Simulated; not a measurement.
## What DFT gives for Cr₂Ni

```
Cr Ni
1.0
    -2.73567    2.71413    2.18674
     2.73564   -2.73963    2.21734
     2.80238    2.80634   -2.21738
Cr Ni
4 2
Direct
  0.64862 0.14535 0.82003
  0.15100 0.33089 0.51295
  0.33066 0.83637 0.15762
  0.85389 0.66976 0.49936
  0.26054 0.25150 0.99998
  0.75272 0.74395 0.97729
```

Single point with r2SCAN, no spin polarisation. Cutoff 500 eV, PAW datasets, 5×5×5 (shifted by 0, 0.5, 0 steps) k mesh, fermi-dirac filling (width 0.1006 eV).

**Question.** What does the stress say?

**Answer.** The pressure is 8.4 GPa (compression positive), so with the atoms held at these fractions the cell would first expand; the forces are large, so a full relaxation may end otherwise. The principal stresses 2.7, 10.0, 12.4 GPa differ, so its shape would change too.

**Question.** Which element gives electrons and which takes them?

**Answer.** Bader charges in e: Cr +0.45 to +0.48, Ni -0.93. In the mean Cr gives up most and Ni takes most.

**Question.** What happens at the Fermi level?

**Answer.** It is a metal, with about 7.2 states/eV a cell as the mean within 0.25 eV of the Fermi level, mostly Cr d (78 %) and Ni d (18 %).

**Question.** Describe some of the short contacts.

**Answer.** Ni–Ni at 2.19 Å: least valence density 0.58 e/Å³ and ELF 0.28 there. Cr–Ni at 2.27 Å: least valence density 0.52 e/Å³ and ELF 0.28 there. Cr–Cr at 2.46 Å: least valence density 0.40 e/Å³ and ELF 0.36 there. Both are smooth PAW fields, read partly inside the augmentation spheres.

Origin: a cell with some sites substituted, so it need not be a known compound. Caveats: no spin polarisation, so a magnetic state may lie lower; the k mesh is coarse if the cell is a metal; atoms or cell far from equilibrium.

Run time: the run behind this (6 atoms in its input) took 94 s on 2 threads (processor not recorded). The program was a development build.
